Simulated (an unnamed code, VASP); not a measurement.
**Two plane-wave programs on Si**

The input INCAR:

```
SYSTEM = Si
ALGO     = Normal         ! electronic algorithm
EDIFF    = 1E-6           ! SCF threshold, eV
EDIFFG   = -0.04          ! ionic threshold
ENCUT    = 600            ! plane-wave cutoff, eV
GGA      = PS             ! functional
IBRION   = 2              ! ionic algorithm
ISIF     = 3              ! what is computed and relaxed
ISMEAR   = 0              ! smearing method
LASPH    = .TRUE.         ! aspherical terms in the spheres
LCHARG   = .FALSE.        ! write CHGCAR
LREAL    = .FALSE.        ! projectors in reciprocal space
LWAVE    = .FALSE.        ! write WAVECAR
NELM     = 100            ! most SCF steps
NSW      = 90             ! ionic steps
PREC     = Accurate       ! precision mode
SIGMA    = 0.1            ! smearing width, eV
```

KPOINTS

```
k-points
0
G
  4 4 4
  0 0 0
```

POSCAR

```
Si
1.0
    5.4680853894      0.0000000000      0.0000000000
    0.0000000000      5.4680853894      0.0000000000
    0.0000000000      0.0000000000      5.4680853894
Si
8
Direct
    0.5000000000      0.5000000000      0.5000000000
    0.0000000000      0.0000000000      0.0000000000
    0.2500000000      0.0000000000      0.5000000000
    0.5000000000      0.2500000000      0.0000000000
    0.5000000000      0.7500000000      0.0000000000
    0.7500000000      0.0000000000      0.5000000000
    0.0000000000      0.5000000000      0.7500000000
    0.0000000000      0.5000000000      0.2500000000
```

Input for the unnamed code:

```yaml
crystal:
  lattice:
    - [5.4680853894, 0.0, 0.0]
    - [0.0, 5.4680853894, 0.0]
    - [0.0, 0.0, 5.4680853894]
  atoms:
    - { symbol: Si, position: [0.5, 0.5, 0.5] }
    - { symbol: Si, position: [0.0, 0.0, 0.0] }
    - { symbol: Si, position: [0.25, 0.0, 0.5] }
    - { symbol: Si, position: [0.5, 0.25, 0.0] }
    - { symbol: Si, position: [0.5, 0.75, 0.0] }
    - { symbol: Si, position: [0.75, 0.0, 0.5] }
    - { symbol: Si, position: [0.0, 0.5, 0.75] }
    - { symbol: Si, position: [0.0, 0.5, 0.25] }
basis:
  ecutwfc: 420
kpoints:
  mp_grid: { grid: [4, 4, 4] }
hamiltonian:
  xc: pbesol
scf:
  occupations: { method: gaussian, width: 0.1 }
  lower_state_search: "off"
output:
  forces: true
  stress: true
  eigenvalues: true
relax:
  adjacent_minimum: "off"
  f_tol: 0.04
  max_steps: 70
  cell: { stress_tol: 0.4 }
```

Alike in both runs: task relaxation of cell and atoms; functional PBEsol; k mesh 4 × 4 × 4; occupations gaussian, width 0.1 eV; no spin polarisation.

|  | VASP | unnamed code |
| --- | --- | --- |
| version | VASP 6.6.1 | unnamed code |
| potentials or method | VASP PAW PBE potentials, release 64 (Si) | scalar-relativistic, plane waves, PAW |
| plane-wave cutoff (eV) | 600 | 420 |
| valence electrons in the cell | 32 | 32 |

|  | VASP | unnamed code | unnamed code less VASP |
| --- | --- | --- | --- |
| gap on the k mesh at the Fermi level, each at its own relaxed structure (eV) | none | none | - |
| relaxed volume (Å³/atom) | 14.40 | 14.41 | +0.005 |
| relaxed cell length with the largest relative difference (Å) | 4.866 | 4.866 | +0.0005 |
| energy change over the relaxation (meV/atom) | -403 | -406 | -3.3 |

A gap of «none» marks a metal or a gap that the smearing closes.

Caveats: the volume moved by over 15 % (VASP); the PAW data sets were made with another functional, which shifts forces and pressure a little (VASP).
